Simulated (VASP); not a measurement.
CaS (rocksalt): gaps by functional in VASP

```yaml
crystal:
  lattice:
    - [0.00000, 2.84795, 2.84795]
    - [2.84795, 0.00000, 2.84795]
    - [2.84795, 2.84795, 0.00000]
  atoms:
    - { symbol: Ca, position: [0.00000, 0.00000, 0.00000] }
    - { symbol: S, position: [0.50000, 0.50000, 0.50000] }
```

All runs share this cell. Band v is the last that the valence electrons fill when counted band by band, and c is the next. A negative gap between them is a band overlap, as in a metal.

Question: Rank these levels of theory by the band gap that they give, smallest first.
A. LDA
B. PBEsol
C. r²SCAN
D. PBE

Answer: A (2.14 eV), B (2.23 eV), D (2.36 eV), C (2.80 eV).
